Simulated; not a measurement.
Runs of the program on CuO. It takes space group P4_2/mmc (No. 131, tetragonal). Conventional cell: a = 3.422 Å, b = 3.422 Å, c = 4.260 Å, α = 90.00°, β = 90.00°, γ = 90.00°. Around Cu (site symmetry mmm) lie 4 O at 2.02 Å. O (site symmetry -4m2) is surrounded by 4 Cu at 2.02 Å and 2 O at 2.13 Å. Measurements of this composition are mostly on another form, of space group No. 15.

```tsv
task	level	cell	k mesh	cutoff (eV)	points for each segment of the path	gap on the mesh (eV)	pressure (GPa)
phonons	PBEsol	as given	7 × 7 × 5	420	-	none	-
density of states	PBEsol	as given	8 × 8 × 6	420	-	none	(a)
relaxation of cell and atoms	r2SCAN+D3(BJ)	relaxed	8 × 8 × 6	500	-	none	0.0
band structure	BLYP	as given	8 × 8 × 6	420	14	none	2.2
band structure	LDA	as given	8 × 8 × 6	420	14	none	-14.0
```

Alike in all rows: potentials or basis built-in PAW; no spin polarisation; smearing fermi-dirac 0.05 eV.

Task: Estimate the missing entries.

Result: (a) -9.0.

Caveats: the run has no spin polarisation; semilocal functionals often make such compounds metallic where correlation or magnetic order opens a gap, which also shifts bond lengths; the PAW data sets come from PBE, with cores solved anew for the run's functional, which leaves a small shift of forces and pressure; the plane-wave basis is chosen anew once the cell has moved, so the energies of steps on either side of that aren't comparable (some runs); pairwise dispersion overbinds metals, which lowers pressure and volume (some runs); the potentials were made for another functional, which shifts forces and pressure (some runs).

A k mesh can miss the band edges.

A gap of «none» marks a metal or a gap under the smearing width.

Not every run made on this cell is shown here.

Timing: 5 timed runs behind this needed 6.1 to 73 s of wall time each (median 7.7 s), on 2 threads of Arm Neoverse V1. Among them: BLYP band structure (4 atoms), 7 s; LDA band structure (4 atoms), 7.7 s; PBEsol phonon run, 30 s; r2SCAN+D3(BJ) cell relaxation (4 atoms), 73 s. Launch command: `dft run input.yaml --threads 2 --pin off --max-ram 5632MiB --backend cpu --events-out ev --progress --plain --runs-dir out`. This isn't a like-for-like benchmark. The hosts were shared, so the times are rough. The program was a development build.
